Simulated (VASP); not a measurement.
Set up this calculation in VASP 6.6.1, as the native input.

* Task: single point
* Functional: PBE
* Potentials or basis: VASP PAW PBE potentials, release 64 (Co, O)
* Cutoff: 520 eV
* k mesh: 8 × 8 × 8
* Occupations: fermi-dirac, width 0.05 eV
* Spin: no spin polarisation
* Supercell matrix: [0, 1, 1, 1, 0, 1, 1, 1, 0]
* Further INCAR settings: ALGO = Fast; EDIFF = 1e-06

The structure of CoO lies in POSCAR:

```
CoO
1.0
   -1.4142300000      2.4495100000      2.7217200000
    2.8284500000      0.0000000000      2.7217200000
    1.4142200000      2.4495100000      0.0000000000
Co O
2 2
Direct
    0.2500000000      0.2500000000      0.7500000000
    0.7500000000      0.7500000000      0.2500000000
    0.8333300000      0.1666700000      0.5000000000
    0.3333300000      0.6666700000      0.0000000000
```

The cell was built by a generator and needn't be a form met in nature.

The input as run:

INCAR

```
SYSTEM = CoO
  PREC = Accurate
  ENCUT = 520
  EDIFF = 1E-6
  ISMEAR = -1
  SIGMA = 0.05
  LREAL = .FALSE.
  LASPH = .TRUE.
  NELM = 100
  ALGO = Fast
  ISIF = 2
  LWAVE = .FALSE.
  LCHARG = .FALSE.
  GGA = PE
```

KPOINTS

```
Automatic mesh
0
G
  8 8 8
  0 0 0
```

Potentials or basis: VASP PAW PBE potentials, release 64 (Co, O).

Command:

```console
$ cat potpaw_PBE.64/Co/POTCAR potpaw_PBE.64/O/POTCAR > POTCAR
$ mpirun -np 1 vasp_std > vasp.out
```

It gave:

* Pressure: -12.4 GPa
* Largest force: 0.007 eV/Å
* Band gap on the k mesh: none (metal or under the smearing width)

Caveat: the run has no spin polarisation; semilocal functionals often make such compounds metallic where correlation or magnetic order opens a gap, which also shifts bond lengths.

It took 45 s on 1 thread of AMD EPYC 9R45 (Zen 5), with other jobs on the host, peak memory 0.16 GiB.
